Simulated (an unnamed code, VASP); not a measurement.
## Two plane-wave programs on SnH5

The input INCAR:

```
ALGO = Normal
EDIFF = 1E-7
EDIFFG = -0.04
ENCUT = 600
GGA = PE
IBRION = 2
ISIF = 3
ISMEAR = 0
LASPH = T
LCHARG = F
LREAL = F
LWAVE = F
NELM = 100
NSW = 90
PREC = Accurate
SIGMA = 0.1
```

Contents of KPOINTS:

```
k-points
0
Gamma
  6 6 6
```

The input POSCAR:

```
SnH5
1.0
   -2.0885773100      2.0885773100      4.0759484600
    2.0885773100     -2.0885773100      4.0759484600
    2.0885773100      2.0885773100     -4.0759484600
Sn H
1 5
Direct
    0.5000000000      0.5000000000      0.0000000000
    0.1520827900      0.1520827900      0.3041655700
    0.8479172100      0.8479172100      0.6958344300
    0.1520827900      0.8479172100      0.0000000000
    0.8479172100      0.1520827900      0.0000000000
    0.0000000000      0.0000000000      0.0000000000
```

Input for the unnamed code:

```yaml
crystal:
  lattice:
    - [-2.08857731, 2.08857731, 4.07594846]
    - [2.08857731, -2.08857731, 4.07594846]
    - [2.08857731, 2.08857731, -4.07594846]
  atoms:
    - { symbol: Sn, position: [0.5, 0.5, 0.0] }
    - { symbol: H, position: [0.15208279, 0.15208279, 0.30416557] }
    - { symbol: H, position: [0.84791721, 0.84791721, 0.69583443] }
    - { symbol: H, position: [0.15208279, 0.84791721, 0.0] }
    - { symbol: H, position: [0.84791721, 0.15208279, 0.0] }
    - { symbol: H, position: [0.0, 0.0, 0.0] }
basis:
  ecutwfc: 420
kpoints:
  mp_grid: { grid: [6, 6, 6] }
hamiltonian:
  xc: pbe
scf:
  occupations: { method: gaussian, width: 0.1 }
  lower_state_search: "off"
output:
  forces: true
  stress: true
  eigenvalues: true
relax:
  adjacent_minimum: "off"
  f_tol: 0.04
  max_steps: 70
  cell: { stress_tol: 0.4 }
```

Alike in both runs: task relaxation of cell and atoms; functional PBE; k mesh 6 × 6 × 6; occupations gaussian, width 0.1 eV; no spin polarisation.

|  | VASP | unnamed code |
| --- | --- | --- |
| version | VASP 6.6.1 | unnamed code |
| potentials or method | VASP PAW PBE potentials, release 64 (Sn_d, H) | scalar-relativistic, plane waves, PAW |
| plane-wave cutoff (eV) | 600 | 420 |
| valence electrons in the cell | 19 | 19 |

```csv
,VASP,unnamed code,unnamed code less VASP
"gap on the k mesh at the Fermi level, each at its own relaxed structure (eV)",none,none,-
relaxed volume (Å³/atom),8.78,8.91,+0.123
relaxed cell length with the largest relative difference (Å),4.102,4.122,+0.0194
energy change over the relaxation (meV/atom),-308,-309,-1.6
```

A gap of «none» marks a metal or a gap that the smearing closes.

Caveats: the volume moved by over 15 % (VASP).

Run times:

- unnamed code: 28 s of wall time on 1 thread of an Arm Neoverse V2, started by `dft run input.yaml --threads 1 --pin off --max-ram 2560MiB --backend cpu --events-out ev --progress --plain --runs-dir out`.

Each time is that of a single run on a shared host, so it is rough. The unnamed code's time covers its whole relaxation, of 14 steps. The unnamed code was a development build. These times show the scale of the cost.
